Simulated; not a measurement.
Structure: AlGa₂Sb₃, ordered on the zincblende lattice (I-4m2) with 6 atoms a cell, at its r2SCAN minimum. It is tetragonal, I-4m2 (No. 119); conventional cell a = 4.350 Å, c = 18.430 Å, 29.06 Å³ an atom. Al has 4 Sb at 2.67 Å; Sb has 2 Ga at 2.66 Å and 2 Al at 2.67 Å; Ga has 4 Sb at 2.66 Å; Sb has 4 Ga at 2.66 Å.

```cif
data_structure
_symmetry_space_group_name_H-M 'I-4m2'
_symmetry_Int_Tables_number 119
_cell_length_a 4.3498
_cell_length_b 4.3498
_cell_length_c 18.4301
_cell_angle_alpha 90.000
_cell_angle_beta 90.000
_cell_angle_gamma 90.000
_cell_volume 348.71
loop_
_atom_site_label
_atom_site_type_symbol
_atom_site_symmetry_multiplicity
_atom_site_Wyckoff_symbol
_atom_site_fract_x
_atom_site_fract_y
_atom_site_fract_z
_atom_site_occupancy
Al1 Al 2 a 0.00000 0.00000 0.00000 1
Sb1 Sb 4 f 0.50000 0.00000 0.41605 1
Ga1 Ga 4 e 0.00000 0.00000 0.33281 1
Sb2 Sb 2 c 0.00000 0.50000 0.25000 1
```

The questions ask for values computed with a PAW code on this geometry. Note: simulated data, non-magnetic, for a generated structure that need not be the stable one.

Given (8×8×8 mesh): PBE gives a direct gap of 0.37 eV at Γ.

(1) Estimate the gap with PBE+SOC on 8×8×8.

(2) How does the gap change from PBE to r2SCAN (8×8×8)?

(3) Estimate the gap with HSE06 on 6×6×6.

(4) How does the gap change from PBE to PBE0 (6×6×6)?

(5) Roughly how does the cost of the HSE06 run (6×6×6) compare with r2SCAN's (8×8×8)?

(6) What do these levels agree on?

Answers

(1) The PBE+SOC gap is direct at Γ: 0.16 eV. The gap differs by -0.21 eV from PBE's.

(2) With r2SCAN the gap is 0.78 eV and direct, at Γ. The gap differs by +0.41 eV from PBE's.

(3) With HSE06 the gap is 1.10 eV and direct, at Γ. The gap differs by +0.73 eV from PBE's.

(4) The PBE0 gap is direct at Γ: 1.63 eV. The gap differs by +1.26 eV from PBE's.

(5) About 26 times as much (40 core-minutes against 100 core-seconds, on 4 threads of Arm Neoverse V2, with other jobs on the host).

(6) r2SCAN covers 56 % of the step from PBE to HSE06, while HSE06 needs about 26 times r2SCAN's rough cost (on a coarser mesh). Spin-orbit coupling moves the least or the direct gap by up to 0.21 eV, so it has to be included where a tenth of an eV counts. All these functionals give a gap of the same kind, direct.

Only the levels marked +SOC include spin-orbit coupling.

Small gaps with spin-orbit coupling can be splittings of inverted bands, not the fundamental gap; semilocal functionals often invert bands that the real crystal keeps in order.
